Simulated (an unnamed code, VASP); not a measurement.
Co in VASP and in the unnamed code

Contents of INCAR:

```
SYSTEM = Co
PREC     = Accurate       ! precision mode
ENCUT    = 520            ! plane-wave cutoff, eV
EDIFF    = 1E-6           ! SCF threshold, eV
ISMEAR   = -1             ! smearing method
SIGMA    = 0.1            ! smearing width, eV
LREAL    = .FALSE.        ! projectors in reciprocal space
LASPH    = .TRUE.         ! aspherical terms in the spheres
NELM     = 60             ! most SCF steps
ALGO     = Normal         ! electronic algorithm
ISIF     = 2              ! what is computed and relaxed
LWAVE    = .FALSE.        ! write WAVECAR
LCHARG   = .FALSE.        ! write CHGCAR
GGA      = CA             ! functional
NBANDS   = 10             ! bands
```

File KPOINTS:

```
Automatic mesh
0
G
  16 16 16
  0 0 0
```

The input POSCAR:

```
Co
1.0
    2.1947034553      0.0000000000      0.0000000000
    0.0000000000      2.1947034553      0.0000000000
    0.0000000000      0.0000000000      2.1947034553
Co
1
Direct
    0.0000000000      0.0000000000      0.0000000000
```

Input for the unnamed code:

```yaml
crystal:
  lattice:
    - [2.1947034553, 0.0, 0.0]
    - [0.0, 2.1947034553, 0.0]
    - [0.0, 0.0, 2.1947034553]
  atoms:
    - { symbol: Co, position: [0.0, 0.0, 0.0] }
hamiltonian:
  xc: lda
  pseudopotentials:
    kind: paw
    paw:
      Co: "pseudopotentials/Co.paw"
basis:
  ecutwfc: 420
  fft_grid_basis: typed
kpoints:
  mp_grid: { grid: [16, 16, 16], shift: [0, 0, 0] }
magnetization:
  spin_polarized: false
scf:
  occupations: { method: fermi_dirac, width: 0.1 }
  lower_state_search: "off"
output:
  stress: true
```

Alike in both runs: task single point; functional LDA; k mesh 16 × 16 × 16; occupations fermi-dirac, width 0.1 eV; no spin polarisation.

|  | VASP | unnamed code |
| --- | --- | --- |
| version | VASP 6.6.1 | unnamed code |
| potentials or method | VASP PAW LDA potentials, release 64 (Co) | plane waves (420 eV) with PAW, scalar-relativistic |
| plane-wave cutoff (eV) | 520 | 420 |
| valence electrons in the cell | 9 | 17 |

|  | VASP | unnamed code | unnamed code less VASP |
| --- | --- | --- | --- |
| pressure (GPa) | 9.1 | 10.4 | +1.33 |

The two sets of potentials don't hold the same shells in valence. The unnamed code warned: «pseudo_functional_mismatch».

Caveats: the run has no spin polarisation. Spin polarisation is off, so any magnetic state and its effect on volume and gap are missing.

How long it took:

- unnamed code: 0.92 s of wall time on 2 threads of an Arm Neoverse V1.

Each run was timed once on a shared host, so it is rough. A run may also have computed things that aren't shown. The unnamed code was a development build. These times show the scale of the cost.
